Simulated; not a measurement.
Trial structure of LaO, not yet relaxed:

```
La O
1.0
     3.44537    0.00000    0.00000
     0.00000    3.44537    0.00000
     0.00000    0.00000    3.44537
La O
1 1
Direct
  0.00000 0.00000 0.00000
  0.50000 0.50000 0.50000
```

Level of theory: DFT PBE, scalar-relativistic, plane waves, PAW. Plane waves to 420 eV, a k mesh through Γ of 6×6×6 on the computed 2-atom cell and Gaussian smearing (0.10 eV); no spin polarisation.

Formation energies are uncorrected and refer to the elements' standard structures at the same level (O₂ as a molecule).

Task: Estimate its pressure, forces and energy as it stands.

Result: The pressure is -17.4 GPa (it wants to contract), the largest force is 0.00 eV/Å (symmetry fixes the atoms), and the energy is −1.93 eV/atom against the elements. The shortest distance is 2.98 Å.

Task: Is it a good guess?

Result: A rough one: relaxing gains about 0.33 eV/atom (the start's value is from the coarse mesh, so the gain is rough) in 10 ionic steps and ends at −2.25 eV/atom on the finer mesh. The symmetry stays Pm-3m (No. 221). The end has the caesium chloride type. The volume per atom shrinks by 22.9 %, from 20.4 to 15.8 Å³. The shortest distance goes from 2.98 Å (La–O) to 2.74 Å (La–O). Conventional cell: a = 3.159 Å. Around La lie 8 O at 2.74 Å and 6 La at 3.16 Å; O is surrounded by 8 La at 2.74 Å and 6 O at 3.16 Å.

The last run used an 18×18×18 mesh for its 2-atom cell and Gaussian smearing of 0.10 eV. An odd number of electrons in the primitive cell allows no gap without spin; a larger cell or a magnetic state could open one. The relaxation can't lower the symmetry of the start, and the grade says only how near the guess is to its own end. A later test with randomly moved atoms came back to the same energy, though modes that don't fit the test's cell weren't probed.

Wall time of the runs with 2 atoms in the input, where recorded: PBE single point, 0.95 s; PBE cell relaxation (2 runs), 6 to 27 s each. They ran on one thread of Arm Neoverse V1. Launch command: `dft run input.yaml --threads 1 --pin off --max-ram 2048MiB --backend cpu --events-out ev --progress --plain --runs-dir out`. Each time covers all that its run computed. The hosts were shared with other jobs. The program was a development build.
